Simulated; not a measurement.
**LaSi₂ (ThSi2-type structure)**

Method: PBE with spin–orbit coupling; two-component spinors; PAW, 420 eV, 10×10×10 k-mesh, Gaussian smearing of 0.05 eV. The datasets are the program's generated set soft_2.

```
La Si
1.0
    -2.16586    2.16586    6.95782
     2.16586   -2.16586    6.95782
     2.16586    2.16586   -6.95782
La Si
2 4
Direct
  0.00000 0.00000 0.00000
  0.75000 0.25000 0.50000
  0.41515 0.41515 0.00000
  0.16515 0.66515 0.50000
  0.33485 0.83485 0.50000
  0.58485 0.58485 0.00000
```

The compound is reported in the structure type of the start.

The run above is the reference. The same cell was run again with other input settings; several of them aren't fit for production, so the rows show the settings' effect and aren't properties of the material.

| keys changed | outcome | ΔE (meV/atom) | P (GPa) | gap on the mesh (eV) | cell moment (μB) | largest force component (eV/Å) | SCF iterations | rough core-seconds | new warnings |
| --- | --- | --- | --- | --- | --- | --- | --- | --- | --- |
| none (reference) | converged | 0.0 | 0.0 | metal | 0.00 (no moment typed) | 0.000 | – | – | – |
| scf.lower_state_search: "light"; scf.mixing.algorithm: "broyden"; scf.mixing.beta: 0.9; scf.mixing.ndim: 2; basis.ecutwfc: 420 → "25.7 Ry" | converged | 3.5 | 0.0 | metal | 0.00 (no moment typed) | 0.000 | 7 | 90 | cutoff below recommended |
| hamiltonian.dispersion: "d3bj"; hamiltonian.hubbard: {"sites": [{"species": "La", "l": "f", "u_eff": 2.0}], "double_counting": "fll"}; scf.lower_state_search: "light" | converged | – | -2.7 | metal | 0.00 (no moment typed) | 0.015 | 7 | 190 | filled band counts differ across k points |
| basis.xc_grid: 3; hamiltonian.xc: "pbe" → "lda" | converged | – | -4.4 | metal | 0.00 (no moment typed) | 0.004 | 7 | 70 | – |
| scf.occupations.width: 0.05 → 0.01 | converged | 0.0 | 0.0 | metal | 0.00 (no moment typed) | 0.006 | 7 | 60 | – |
| kpoints.mp_grid.shift: [0.5, 0.5, 0.5]; kpoints.mp_grid.grid: [10, 10, 10] → [7, 7, 7] | converged | 0.5 | 0.0 | metal | 0.00 (no moment typed) | 0.000 | 7 | 28 | – |
| basis.ecutwfc: 420 → "36.7 Ry"; scf.n_extra_bands: 8; scf.convergence.dr2_threshold: 1e-08 | converged | -0.2 | 0.0 | metal | 0.00 (no moment typed) | 0.000 | 8 | 110 | stress scf threshold loose |
| hamiltonian.xc: "pbe" → "revpbe"; scf.mixing.preconditioner: "kerker_dos"; scf.occupations.width: 0.05 → null; scf.occupations.method: "gaussian" → "tetrahedron" | converged | – | 1.2 | metal | 0.00 (no moment typed) | 0.012 | 7 | 70 | band table not solved further; tetrahedron derivatives may miss energy slope |

ΔE is the energy with the smearing extrapolated to zero. It is left out where the change alters the Hamiltonian or the spin treatment. The varied runs start from atomic densities (corrected by the program's trained start where that serves), with the default search for lower states unless a row changes it.

(1) What happens with these changes: kpoints.mp_grid.grid: [10, 10, 10] → [5, 5, 5]?

(2) What happens with these changes: basis.xc_grid: 1; kpoints.mp_grid.grid: [10, 10, 10] → [7, 7, 7]?

Answers:

(1) outcome converged, ΔE (meV/atom) -2.3, P (GPa) -0.2, gap on the mesh (eV) metal, cell moment (μB) 0.00 (no moment typed), largest force component (eV/Å) 0.061, SCF iterations 7, rough core-seconds 13.

(2) outcome converged, ΔE (meV/atom) 2.0, P (GPa) 0.2, gap on the mesh (eV) metal, cell moment (μB) 0.00 (no moment typed), largest force component (eV/Å) 0.007, SCF iterations 7, rough core-seconds 25.

The pair part of a dispersion correction pulls inward (a three-body part mostly pushes out), and in metals and ionic crystals with large ions it often overbinds.

Hardware used for the timed runs behind this: 4 threads of Intel Xeon 6975P-C (Granite Rapids). The hosts were shared, and the program was a development build.
